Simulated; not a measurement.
Relaxing TlBr in the rocksalt type

First guess:

```xyz
2
Lattice="0.0000 2.8440 2.8440 2.8440 0.0000 2.8440 2.8440 2.8440 0.0000" Properties=species:S:1:pos:R:3 pbc="T T T"
Tl    0.0000    0.0000    0.0000
Br    2.8440    2.8440    2.8440
```

These are results of an electronic-structure code, DFT, PBE, PAW with the program's default frozen-core files, scalar-relativistic, not measurements.

Cell and atoms relax within the symmetry of the start on a 12×12×12 k mesh with 0.05 eV Fermi–Dirac smearing.

The start is built from a prototype, known or not as a phase of this compound; the cutoff is 420 eV.

No spin–orbit coupling, which matters for the heavy atoms here.

Problem. What is the pressure of the first guess?

Solution. 30.3 GPa.

Problem. What does it relax to?

Solution. a = 6.775 Å, b = 6.775 Å, c = 6.775 Å, α = 90.00°, β = 90.00°, γ = 90.00° (conventional cell), 38.87 Å³ per atom:
```xyz
2
Lattice="0.0000 3.3874 3.3874 3.3874 0.0000 3.3874 3.3874 3.3874 0.0000" Properties=species:S:1:pos:R:3 pbc="T T T"
Tl    0.0000    0.0000    0.0000
Br    3.3874    3.3874    3.3874
```

Problem. How much energy does the relaxation release?

Solution. 908 meV/atom.

Cost: the run behind this (2 atoms in its input) needed 25 s of wall time on one thread (processor not recorded). Launch command: `dft run input.yaml --threads 1 --pin off --max-ram 2048MiB --backend cpu --events-out ev --progress --plain --runs-dir out`. The program was a development build.
